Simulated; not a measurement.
# Kick test of a cell of NiWO₄

The cell was found from a structure generator's guess, not taken from experiment.

Theory: DFT PBE, scalar-relativistic, plane waves, PAW. Cutoff 420 eV; k points 8×8×10 on the computed 6-atom cell (Γ-centred); Gaussian smearing, width 0.10 eV; collinear spin from starting moments 1.4 0.0 0.0 0.0 0.0 0.0 μB.

The cell below (6 atoms, space group Cmmm (No. 65)) is relaxed within its symmetry.

```
Ni W O
1.0
     3.21279   -3.40153    0.00000
     3.21279    3.40153    0.00000
     0.00000    0.00000    2.97803
Ni W O
1 1 4
Direct
  0.50000 0.50000 0.50000
  0.00000 0.00000 0.00000
  0.29489 0.29489 0.00000
  0.70511 0.70511 0.00000
  0.19018 0.80982 0.50000
  0.80982 0.19018 0.50000
```

For the test it was strained at random (σ = 1.5 % a component), the atoms were moved at random (σ = 0.10 Å), and all was relaxed again on a coarse 8×6×6 mesh (in the run’s order of axes) with 0.20 eV smearing, with no symmetry imposed.

Spin–orbit coupling, which can matter for W, is left out. No Hubbard U is applied to the 3d shell of Ni. Another magnetic order may lie lower.

**Question.** Is the structure stable against such a distortion?

**Answer.** It doesn't return. The energy falls by 15 meV/atom on that mesh, the volume changes by 3.0 %, and the end has space group Cmm2 (No. 35) at a loose tolerance. Relaxed again on an 8×8×12 mesh with 0.02 eV smearing, the new structure lies 15 meV/atom below the first (mesh in the axes of the run's cell; the cell below is made exact in the group named). Space group Cmm2 (No. 35), orthorhombic, a = 6.315 Å, b = 6.855 Å, c = 3.100 Å. Around Ni lie 6 O at 2.01–2.10 Å; around W lie 4 O at 1.82–1.87 Å and 2 O at 2.28 Å; O on its first site is surrounded by 1 W at 1.87 Å and 2 Ni at 2.01–2.07 Å; O on its second site is surrounded by 1 W at 1.82 Å, 1 Ni at 2.10 Å and 1 W at 2.28 Å.

```xyz
6
Lattice="3.1575 -3.4275 0.0000 3.1575 3.4275 0.0000 0.0000 0.0000 3.1004" Properties=species:S:1:pos:R:3 pbc="T T T"
Ni    0.0000    0.0000    1.5004
W     3.1575    0.0000    0.2832
O     4.9899    0.0000    3.0094
O     1.3251    0.0000    3.0094
O     3.1575    1.3285    1.5253
O     3.1575   -1.3285    1.5253
```

Wall time of the runs with 6 atoms in the input, where recorded: PBE single point, 10 s on 4 threads; PBE cell relaxation (3 runs), 2.7 to 7.4 min each on 1 to 4 threads. They ran on Arm Neoverse V1. Launch command of the longest: `dft run input.yaml --threads 4 --pin off --max-ram 10240MiB --backend cpu --events-out ev --progress --plain --runs-dir out`. Each time covers all that its run computed. The hosts were shared with other jobs. The program was a development build.
